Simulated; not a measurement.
# YbCuAs2, a known structure type with other elements, at an estimated volume

```
Yb As Cu
1.0
     3.86952    0.00000    0.00000
     0.00000    3.86952    0.00000
     0.00000    0.00000    9.82110
Yb As Cu
2 4 2
Direct
  0.25000 0.25000 0.23803
  0.75000 0.75000 0.76197
  0.75000 0.25000 0.00000
  0.25000 0.75000 0.00000
  0.75000 0.75000 0.34006
  0.25000 0.25000 0.65994
  0.75000 0.25000 0.50000
  0.25000 0.75000 0.50000
```

Method: r2SCAN, no spin polarisation; PAW, plane waves to 500 eV, 6×6×3 Γ-centred mesh, fermi-dirac occupations (width 0.1 eV), atoms fixed.

Forces: The largest is on As5 (and as large on other atoms): 0.48 eV/Å, components (0.00, 0.00, 0.48). It makes 51° with the line to a nearest neighbour, Cu7 at 2.49 Å.
Charges: Bader charges in e: Yb +1.50, Cu +0.11, As -1.04 to -0.57. In the mean Yb gives up most and As takes most.
Electronic structure: It is a metal, with about 5.9 states/eV a cell as the mean within 0.25 eV of the Fermi level, mostly Yb f (42 %) and As p (35 %).
Formation energy: -0.79 eV an atom against the elements' usual phases (free molecules for gases, crystals otherwise, with no correction for O₂ or N₂), so it is bound against them; other compounds may still compete. Relaxing would lower it.
Stress: The pressure is 0.1 GPa (compression positive), so with the atoms held at these fractions the cell is close to zero pressure. The principal stresses -0.6, 0.5, 0.5 GPa differ, so its shape would change too.

Origin: a known structure type with other elements, at an estimated volume, so it need not be a known compound. Caveats: no spin polarisation, so a magnetic state may lie lower; f levels without a U or exact exchange are poorly placed.

The run behind this (8 atoms in its input) took 2.6 min on one thread (processor not recorded). The program was a development build.
